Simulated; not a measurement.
## LaF₃: rattling a relaxed structure

It was reached by relaxing an invented guess, and it needn't be the stable form of this composition.

Theory: DFT PBE, scalar-relativistic, plane waves, PAW. Settings: cutoff 420 eV, Γ-centred mesh 6×6×6 on the computed 8-atom cell, Gaussian smearing of 0.02 eV; no spin polarisation.

The cell below (8 atoms, space group P6_3/m (No. 176)) is relaxed within its symmetry.

```
CELL_PARAMETERS angstrom
6.32430 0.00000 0.00000
-3.16215 5.47701 0.00000
0.00000 0.00000 3.90417
ATOMIC_POSITIONS crystal
La 0.66667 0.33333 0.75000
La 0.33333 0.66667 0.25000
F 0.58600 0.67142 0.75000
F 0.91458 0.58600 0.25000
F 0.41400 0.32858 0.25000
F 0.08542 0.41400 0.75000
F 0.32858 0.91458 0.75000
F 0.67142 0.08542 0.25000
```

For the test it was strained at random (σ = 1.5 % a component), the atoms were moved at random (σ = 0.15 Å), and all was relaxed again on a coarse 4×3×3 mesh (in the run’s order of axes) with 0.10 eV smearing, with no symmetry imposed.

Problem. What happens?

Solution. It returns, within 1 meV/atom of the unmoved cell on that mesh and with the same symmetry when read at 0.1 Å (P2_1/m at 0.01 Å, so small strains and shifts remain). No instability shows in this cell; modes of other wave vectors, which need another repeat, aren't tested.

Wall time of the runs with 8 atoms in the input, where recorded: PBE single point, 2.9 s; PBE cell relaxation (2 runs), 53 to 87 s each. They ran on one thread of Intel Xeon Platinum 8259CL (Skylake/Cascade Lake). Each time covers all that its run computed. The hosts were shared, and the program was a development build.
